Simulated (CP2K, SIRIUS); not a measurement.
This is a calculation of ZrAs for CP2K 2026.2. Atoms were shifted at random by some hundredths of an Å from the given cell, which wasn't relaxed again for these runs. The cell comes from a database or a generator and needn't be the stable form of this composition.

File zras_scf.inp:

```
&GLOBAL
  PROJECT zras_scf
  RUN_TYPE ENERGY_FORCE
  PRINT_LEVEL LOW
&END GLOBAL
&FORCE_EVAL
  METHOD QS
  STRESS_TENSOR ANALYTICAL
  &DFT
    BASIS_SET_FILE_NAME BASIS_MOLOPT_UZH
    POTENTIAL_FILE_NAME POTENTIAL_UZH
    &MGRID
      CUTOFF 450
      REL_CUTOFF 60
      NGRIDS 4
    &END MGRID
    &QS
      METHOD GPW
      EPS_DEFAULT 1.0E-10
    &END QS
    &KPOINTS
      SCHEME MONKHORST-PACK 10 10 5
      GAMMA_CENTERED T
      SYMMETRY T
      SYMMETRY_BACKEND SPGLIB
    &END KPOINTS
    &SCF
      SCF_GUESS ATOMIC
      EPS_SCF 1.0E-6
      MAX_SCF 100
      ADDED_MOS 13
      CHOLESKY OFF
      EPS_EIGVAL 1.0E-7
      &DIAGONALIZATION ON
        ALGORITHM STANDARD
      &END DIAGONALIZATION
      &MIXING ON
        METHOD BROYDEN_MIXING
        ALPHA 0.4
        BETA 1.5
        NBUFFER 8
      &END MIXING
      &SMEAR ON
        METHOD FERMI_DIRAC
        ELECTRONIC_TEMPERATURE 580.23
      &END SMEAR
    &END SCF
    &XC
      &XC_FUNCTIONAL
        &GGA_X_PBE
        &END GGA_X_PBE
        &GGA_C_PBE
        &END GGA_C_PBE
      &END XC_FUNCTIONAL
    &END XC
    &PRINT
      &KPOINTS ON
      &END KPOINTS
      &MULLIKEN ON
      &END MULLIKEN
      &MO ON
        ENERGIES T
        OCCUPATION_NUMBERS T
        &EACH
          QS_SCF 0
        &END EACH
        ADD_LAST NUMERIC
      &END MO
      &LOWDIN ON
      &END LOWDIN
      &HIRSHFELD ON
        SHAPE_FUNCTION DENSITY
      &END HIRSHFELD
    &END PRINT
  &END DFT
  &SUBSYS
    &CELL
      A 2.9485508000 0.0000000000 0.0000000000
      B -1.4742754000 2.5535199000 0.0000000000
      C 0.0000000000 0.0000000000 5.8100822700
      PERIODIC XYZ
    &END CELL
    &COORD
      SCALED
      Zr  -0.0023420000 0.0085830000 0.3863860000
      As  -0.0033960000 -0.0090640000 0.9740970000
    &END COORD
    &KIND Zr
      BASIS_SET TZVP-MOLOPT-PBE-GTH-q12
      POTENTIAL GTH-PBE-q12
    &END KIND
    &KIND As
      BASIS_SET TZVP-MOLOPT-PBE-GTH-q5
      POTENTIAL GTH-PBE-q5
    &END KIND
    &PRINT
      &ATOMIC_COORDINATES ON
      &END ATOMIC_COORDINATES
      &CELL ON
      &END CELL
    &END PRINT
  &END SUBSYS
  &PRINT
    &FORCES ON
    &END FORCES
    &STRESS_TENSOR ON
    &END STRESS_TENSOR
  &END PRINT
&END FORCE_EVAL
```

Potentials or basis: POTENTIAL_UZH Zr GTH-PBE-q12, As GTH-PBE-q5; TZVP-MOLOPT-PBE-GTH basis.

The run is started by

```sh
$ OMP_NUM_THREADS=1 cp2k.psmp -i zras_scf.inp -o zras_scf.out
```

**Question.** Translate it to SIRIUS 7.10.0. Potentials or basis there: PseudoDojo 0.4.1 PBE standard (scalar relativistic), cutoff 1152 eV.

**Answer.** As run (cutoffs and basis follow the program's own potentials, and thresholds, step limits or extra output files can differ):

The input sirius.json:

```json
{
  "control": {
    "processing_unit": "cpu",
    "verbosity": 2,
    "num_bands_to_print": 22,
    "print_forces": true,
    "print_stress": true
  },
  "parameters": {
    "electronic_structure_method": "pseudopotential",
    "xc_functionals": ["XC_GGA_X_PBE", "XC_GGA_C_PBE"],
    "gk_cutoff": 9.2,
    "pw_cutoff": 18.4,
    "ngridk": [10, 10, 5],
    "shiftk": [0, 0, 0],
    "smearing": "fermi_dirac",
    "smearing_width": 0.0018374661,
    "num_bands": 22,
    "num_mag_dims": 0,
    "num_dft_iter": 100,
    "energy_tol": 1e-08,
    "density_tol": 1e-06
  },
  "iterative_solver": {
    "type": "davidson",
    "min_tolerance": 1e-09,
    "tolerance_scale": [0.1, 0.25]
  },
  "mixer": {
    "type": "anderson",
    "beta": 0.7,
    "max_history": 8
  },
  "settings": {
    "tol_ne": 1e-10,
    "pseudo_grid_cutoff": 6.5
  },
  "unit_cell": {
    "lattice_vectors": [
      [5.571953476546, 0.0, 0.0],
      [-2.785976738273, 4.825453264782, 0.0],
      [0.0, 0.0, 10.979464251844]
    ],
    "atom_coordinate_units": "lattice",
    "atom_types": ["Zr", "As"],
    "atom_files": {
      "As": "As.json",
      "Zr": "Zr.json"
    },
    "atoms": {
      "Zr": [
        [-0.002342, 0.008583, 0.386386]
      ],
      "As": [
        [-0.003396, -0.009064, 0.974097]
      ]
    }
  }
}
```

Potentials or basis: PseudoDojo 0.4.1 PBE standard (scalar relativistic).

The run is started by

```sh
$ upf_to_json As.upf
$ upf_to_json Zr.upf
$ OMP_NUM_THREADS=1 sirius.scf --input=sirius.json --output=out.json --task=0
```

Both were run:

|  | CP2K | SIRIUS |
| --- | --- | --- |
| Pressure | 13.6 GPa | 12.9 GPa |
| Largest force | 4.014 eV/Å | 3.873 eV/Å |

The potentials hold 17 and 27 valence electrons a cell.

The undisturbed cell isn't at this level's minimum, so the move can lower the energy.

The cell lies far from this level's equilibrium.

Pressure is positive in compression.

Wall times with 2 atoms in the input: PBE single point in CP2K, 93 s, on one thread of Arm Neoverse V1. Time covers all that its run computed. The hosts were shared with other jobs.
